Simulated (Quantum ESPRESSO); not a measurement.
TaTe, 2 atoms in the cell. It takes space group Pm-3m (No. 221, cubic). The conventional cell has a = 3.617 Å, b = 3.617 Å, c = 3.617 Å, α = 90.00°, β = 90.00°, γ = 90.00°. Around Ta (site symmetry m-3m) lie 8 Te at 3.13 Å. Te (site symmetry m-3m) is surrounded by 8 Ta at 3.13 Å. The cell was built by a generator and needn't be a form met in nature.

```yaml
Program: Quantum ESPRESSO 7.5
Task: phonons
Functional: revPBE
Potentials_or_basis: SSSP 1.3 efficiency PBE
Cutoff: 748 eV
Density_cutoff: 5987 eV
k_mesh: 4 × 4 × 4, shifted
Occupations: fermi-dirac, width 0.05 eV
Spin: no spin polarisation
Mixing_beta: 0.5
Most_SCF_iterations: 120
SCF_threshold: 4e-10 Ry
```

Potentials or basis: SSSP 1.3 efficiency PBE.

Run with:

```console
$ OMP_NUM_THREADS=1 pw.x -in pw.in > pw.out
$ OMP_NUM_THREADS=1 pw.x -in relax.in > relax.out
$ OMP_NUM_THREADS=1 pw.x -in scf2.in > scf2.out
$ OMP_NUM_THREADS=1 ph.x -in ph.in > ph.out
$ OMP_NUM_THREADS=1 dynmat.x -in dynmat.in > dynmat.out
```

Hardware: 1 thread of Arm Neoverse V2, with other jobs on the host.

**Question.** Estimate the wall time of this run.

**Answer.** Run time: 2.4 min on 1 thread of Arm Neoverse V2, with other jobs on the host, peak memory 0.35 GiB. Counts: scf iterations 73, k pools 1, bands 16, ion steps 6, k points 4, g dense 49557.
